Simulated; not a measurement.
Computed with an electronic-structure code, DFT PBE, scalar-relativistic, plane waves, PAW. Settings: cutoff 420 eV, Γ-centred meshes spaced at most about 0.3 Å⁻¹, and about 0.25 Å⁻¹ or finer for metals (2π included), Gaussian smearing. No spin polarisation.

Temperature and zero-point effects are left out.

Task: Order these relaxed structures of CsI2 by energy, lowest first, with the energy over the lowest of them.
A.

```xyz
6
Lattice="8.7283 0.0000 0.0000 0.0000 8.7283 0.0000 0.0000 0.0000 8.7283" Properties=species:S:1:pos:R:3 pbc="T T T"
Cs    0.0000    0.0000    0.0000
Cs    4.3642    4.3642    4.3642
I     2.1821    2.1821    2.1821
I     2.1821    6.5462    6.5462
I     6.5462    6.5462    2.1821
I     6.5462    2.1821    6.5462
```

B.

```xyz
3
Lattice="6.6807 0.0000 0.0000 -3.3403 5.7856 0.0000 0.0000 0.0000 3.5233" Properties=species:S:1:pos:R:3 pbc="T T T"
Cs    3.3403    1.9285    1.7616
I     0.0000    0.0000    1.7616
I     0.0000    3.8571    0.0000
```

Result: B (0 meV/atom), A (239 meV/atom). Forms: B P-6m2; A anti-cuprite type, Pn-3m. Counting I atoms around Cs (those within 1.25 times the shortest such distance or 1.15 times the sum of covalent radii, 1.27 where that leaves under three; a plus sign parts nearer from farther groups): B has Cs 3+6; A has Cs 4. Both come from invented guesses. The lowest form computed isn't among them: it has space group I4/mmm (No. 139), 53.6 Å³/atom and lies 70 meV/atom below the best shown.

Spin–orbit coupling, which can matter for I, is left out. In P-6m2 an odd number of electrons in the primitive cell allows no gap without spin; a larger cell or a magnetic state could open one. A magnetic state wasn't ruled out in cells without spin, among them P-6m2, Pn-3m. Cells relaxed within their symmetry can be saddle points. Some types were kept out of the candidates beforehand, so the set may lack a known form.
